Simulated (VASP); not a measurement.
A run of VASP 6.6.1 is set up as follows.

Contents of INCAR:

```
ALGO = Normal
EDIFF = 1E-6
EDIFFG = -0.02
ENCUT = 600
GGA = PE
IBRION = 2
ISIF = 3
ISMEAR = 0
LASPH = T
LCHARG = F
LREAL = F
LWAVE = F
NELM = 60
NSW = 40
PREC = Accurate
SIGMA = 0.05
```

The input KPOINTS:

```
k-points
0
Gamma
  8 8 8
```

File POSCAR:

```
AlP
1.0
    3.5592335800      0.0000000000      0.0000000000
    0.0000000000      3.5592335800      0.0000000000
    0.0000000000      0.0000000000      3.5592335800
Al P
1 1
Direct
    0.5000000000      0.5000000000      0.5000000000
    0.0000000000      0.0000000000      0.0000000000
```

Potentials or basis: VASP PAW PBE potentials, release 64 (Al, P).

The run is started by

```bash
$ cat potpaw_PBE.64/Al/POTCAR potpaw_PBE.64/P/POTCAR > POTCAR
$ mpirun -np 1 vasp_std > vasp.out
```

**Question.** Estimate the band gap on the k mesh.

**Answer.** None (metal or under the smearing width).

**Question.** Predict the space group after relaxing (to 0.05 Å).

**Answer.** Pm-3m (No. 221).

**Question.** Predict the relaxed volume.

**Answer.** 15.13 Å³/atom.

Step by step:
```tsv
step	energy change (eV)	largest force (eV/Å)	pressure (GPa)	volume (Å³)
1	0.0000	0.0000	-14.63	45.09
2	-0.9380	0.0000	-6.49	32.94
3	-0.9958	0.0000	-0.73	30.54
4	-0.9963	0.0000	0.11	30.27
```

Caveat: the volume moved by over 15 % at a fixed basis, so the end points are rough.

Timing: the PBE cell relaxation behind this (2 atoms in its input) took 11 s of wall time on one MPI rank of Intel Xeon 6975P-C (Granite Rapids). The host was shared, so the time is rough.
